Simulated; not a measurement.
The cell is a 5-atom cell of Bi2TeO2 built on the oxychalcogenide structure (relaxed group I4/mmm); cell and atoms were relaxed with r2SCAN+rVV10. It is tetragonal, I4/mmm (No. 139); conventional cell a = 3.974 Å, c = 12.681 Å, 20.03 Å³ an atom. Bi is surrounded by 4 O at 2.33 Å and 4 Te at 3.42 Å; Te is surrounded by 8 Bi at 3.42 Å; O is surrounded by 4 Bi at 2.33 Å.

```cif
data_structure
_symmetry_space_group_name_H-M 'P 1'
_symmetry_Int_Tables_number 1
_cell_length_a 6.9354
_cell_length_b 6.9354
_cell_length_c 6.9354
_cell_angle_alpha 146.699
_cell_angle_beta 146.699
_cell_angle_gamma 47.810
_cell_volume 100.16
loop_
_atom_site_label
_atom_site_type_symbol
_atom_site_fract_x
_atom_site_fract_y
_atom_site_fract_z
_atom_site_occupancy
Bi1 Bi 0.34659 0.34659 0.00000 1
Bi2 Bi 0.65341 0.65341 0.00000 1
Te1 Te 0.00000 0.00000 0.00000 1
O1 O 0.25000 0.75000 0.50000 1
O2 O 0.75000 0.25000 0.50000 1
```

3 runs of the program on this cell differ in the functional (and in the settings that go with it). Levels are in eV from each run's valence top; v1 is the last filled band, c1 the first empty one.

Run A, mean stress -0.2 GPa (compression positive):
```tsv
point	v2	v1	c1	c2
Γ	-1.36	-1.36	0.36	4.23
X	-2.95	-1.46	0.35	2.89
P	-3.34	-1.54	1.43	1.43
N	-1.26	0.00	2.80	3.37
M	-0.87	-0.87	1.08	2.57
S	-1.25	0.00	2.87	3.52
```

Run B, mean stress +1.3 GPa (compression positive):
```tsv
point	v2	v1	c1	c2
Γ	-1.27	-1.27	0.21	3.81
X	-2.65	-1.37	0.19	2.62
P	-2.85	-1.44	1.22	1.22
N	-1.13	0.00	2.59	3.04
M	-0.80	-0.80	0.89	2.24
S	-1.12	0.00	2.66	3.19
```

Run C, mean stress +3.8 GPa (compression positive):
```tsv
point	v2	v1	c1	c2
Γ	-1.25	-1.25	-0.12	3.52
X	-2.56	-1.31	-0.09	2.26
P	-2.65	-1.39	0.95	0.95
N	-1.14	0.00	2.17	2.76
M	-0.77	-0.77	0.53	1.97
S	-1.13	0.00	2.24	2.90
```

Question: Match the runs to PBE, r2SCAN, HSE06.

Answer: A is HSE06, B is r2SCAN, C is PBE. In order of the gap: PBE none (overlap 0.12), r2SCAN 0.19, HSE06 0.35 eV.

(Simulation; spin polarisation is off.)

Spin-orbit coupling is left out; in compounds of Pb, Bi, Tl or Hg it can lower a gap by up to about 1 eV, split its edges or invert the bands.

The stress of a hybrid is loosely converged in these runs.

Where bands overlap, v1 and c1 are numbered by the electron count and aren't everywhere filled or empty.

Overlapping bands make a metal at that level, for which these meshes are coarse; small forces, stresses and energy differences are uncertain. A small overlap in a semilocal functional can be an artefact that a hybrid or GW lifts.

Timing: 5 timed runs behind this (inputs of 5 atoms) took 12 s to 2.6 min of wall time each (median 37 s), on 2 threads of AMD EPYC 7R13 (Zen 3), plus one NVIDIA H100 GPU for one of the runs. Among them: PBE band structure, 12 s on 2 threads; r2SCAN single point, 18 s on 2 threads; r2SCAN+rVV10 relaxation, 63 s on 2 threads; HSE06 single point, 2.6 min on one NVIDIA H100 GPU, with 2 threads. The times give a sense of scale, and aren't a controlled comparison. The hosts were shared, so the times are rough. The program was a development build.
